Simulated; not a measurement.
Level of theory: DFT PBE, scalar-relativistic, plane waves, PAW. All cells share a 420 eV cutoff and Γ-centred k meshes spaced about 0.3 Å⁻¹ or finer (0.25 for metals, 2π included). No spin polarisation.

Relaxed structures of Sn₂TeAs₂, with energies over the first row. Coordination counts As or Te atoms around Sn (for each partner element, those within 1.25 times its shortest distance or 1.15 times the sum of covalent radii, where it is the nearest in units of that sum or under 1.3; a plus sign parts groups by distance over the sum of covalent radii).

| # | form | sites | V (Å³/atom) | coordination | ΔE (meV/atom) |
| --- | --- | --- | --- | --- | --- |
| 1 | Cmc2_1 | Sn 8b; Te 4a; As 8b | 31.5 | Sn 4 | 0 |
| 2 | Imm2 | Sn 4d; Te 2b; As 4d | 31.5 | Sn 4 | 5 |
| 3 | R-3m | Sn 6c; Te 3a; As 6c | 26.3 | Sn 6 | 37 |
| 4 | Amm2 | Sn 4c; Te 2b; As 4c | 29.0 | Sn 5 | 54 |
| 5 | I4/mmm | Sn 4d; Te 2a; As 4e | 26.5 | Sn 4+4 | 69 |

A further structure, relaxed alike:

```
Sn Te As
1.0
     3.05414   -2.86793    0.00000
     3.05414    2.86793    0.00000
    -0.56829    0.00000    7.84558
Sn Te As
2 1 2
Direct
  0.72881 0.72881 0.82127
  0.27120 0.27120 0.17873
  0.00000 0.00000 0.50000
  0.27555 0.27555 0.81249
  0.72445 0.72445 0.18751
```

Q: Place it among the others.

A: It is the highest, 88 meV/atom above row 1, with space group C2/m (No. 12) and 27.5 Å³/atom. Counting As or Te atoms around Sn, this cell has Sn 5+1 and row 1 has Sn 4. Sn has 4 As at 2.76–2.88 Å, 1 Te at 3.12 Å and 1 As at 3.35 Å; Te has 2 As at 2.88 Å and 2 Sn at 3.12 Å; As has 4 Sn at 2.76–2.88 Å, 1 Te at 2.88 Å and 1 Sn at 3.35 Å.

The k mesh leaves some 4 meV/atom of noise in the energy of each metallic cell. These runs have no spin–orbit coupling, which can matter for Te. Cells relaxed within their symmetry can be saddle points.

Run times: 6 of the runs behind this (PBE cell relaxation; inputs of 5 to 10 atoms) needed 1.9 to 11 min of wall time each (median 7.1 min), on one thread of Intel Xeon Platinum 8259CL (Skylake/Cascade Lake). Launch command: `dft run input.yaml --threads 1 --pin off --max-ram 2560MiB --backend cpu --events-out ev --progress --plain --runs-dir out`. The hosts were shared, and the program was a development build.
